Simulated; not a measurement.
SnI2 in the fluorite structure, relaxed with r2SCAN. The symmetry is Fm-3m (No. 225, cubic); conventional cell a = 7.829 Å, 39.99 Å³ an atom. Around Sn lie 8 I at 3.39 Å; around I lie 4 Sn at 3.39 Å.

```cif
data_structure
_symmetry_space_group_name_H-M 'Fm-3m'
_symmetry_Int_Tables_number 225
_cell_length_a 7.8288
_cell_length_b 7.8288
_cell_length_c 7.8288
_cell_angle_alpha 90.000
_cell_angle_beta 90.000
_cell_angle_gamma 90.000
_cell_volume 479.83
loop_
_atom_site_label
_atom_site_type_symbol
_atom_site_symmetry_multiplicity
_atom_site_Wyckoff_symbol
_atom_site_fract_x
_atom_site_fract_y
_atom_site_fract_z
_atom_site_occupancy
Sn1 Sn 4 a 0.00000 0.00000 0.00000 1
I1 I 8 c 0.25000 0.75000 0.75000 1
```

The questions ask for values computed with an electronic-structure code on this geometry. Spin-unpolarised throughout. Whether this structure exists isn't addressed.

Given (6×6×6 mesh): With PBE the valence top lies at X and the conduction bottom at Γ–X (0.50 of the way from Γ), 1.45 eV higher; the smallest vertical gap, at X, is 1.73 eV.

**Question.** How does the gap change from PBE to LDA (6×6×6)?

**Answer.** The LDA gap is indirect, 1.30 eV (X to Γ–X (0.47 of the way from Γ)), below the direct gap of 1.57 eV at X. The gap differs by -0.15 eV from PBE's.

**Question.** How does the gap change from PBE to r2SCANh (4×4×4)?

**Answer.** With r2SCANh the valence top lies at X and the conduction bottom at Γ–X (0.47 of the way from Γ), 2.23 eV higher; the smallest vertical gap, at X, is 2.61 eV. The gap differs by +0.78 eV from PBE's.

**Question.** Order these levels by the gap that they give, smallest first.
A. PBE
B. HSE06
C. r2SCAN
D. DDH-PBE0
E. LDA
F. r2SCANh
G. PBE0

**Answer.** E (1.30 eV), A (1.45 eV), C (1.75 eV), D (2.07 eV), B (2.13 eV), F (2.23 eV), G (2.78 eV).

**Question.** What does G0W0@PBE with 888 empty bands, a screening cutoff of 220 eV and a 4×4×4 mesh give?

**Answer.** 2.16 eV (the shift on the mesh added to PBE's least gap). Over the mesh points the PBE gap of 1.44 eV becomes a quasiparticle gap of 2.16 eV (X to Γ–X (0.50 of the way from Γ)), a change of +0.72 eV. Renormalisation factors Z lie between 0.69 and 0.77. G0W0 here is at a finite number of bands, screening cutoff and k mesh, not at the basis limit.

Spin-orbit coupling is left out, which matters wherever the heavy atoms make up the band edges.

Where an edge lies off the special points, it is a point of the mesh or the k point where a search put PBE's edge or least direct gap, reused for the other functionals, whose own edges may lie a little apart; PBE's own value is read along its path and can be a few hundredths of an eV high.

The meshes of the hybrids are coarse, so their gaps aren't converged to the digits shown.

Set aside, since their points miss a band edge that the other levels read or their mesh is too coarse: LC-ωPBE.

Time and hardware: 11 timed runs behind this (inputs of 3 atoms) needed 1.4 s to 8.2 min of wall time each (median 39 s), on 2 threads of Intel Xeon 6975P-C (Granite Rapids). Among them: LDA single point, 1.4 s; PBE band structure, 2 s; PBE relaxation, 6.4 s; r2SCAN relaxation, 7.9 s; PBE0 single point, 57 s; r2SCANh single point, 66 s. Launch command: `dft run input.yaml --threads 2 --pin off --max-ram 2211MiB --backend cpu --events-out ev --progress --plain --runs-dir out`. Each time covers all that its run computed. The hosts were shared with other jobs. The program was a development build.
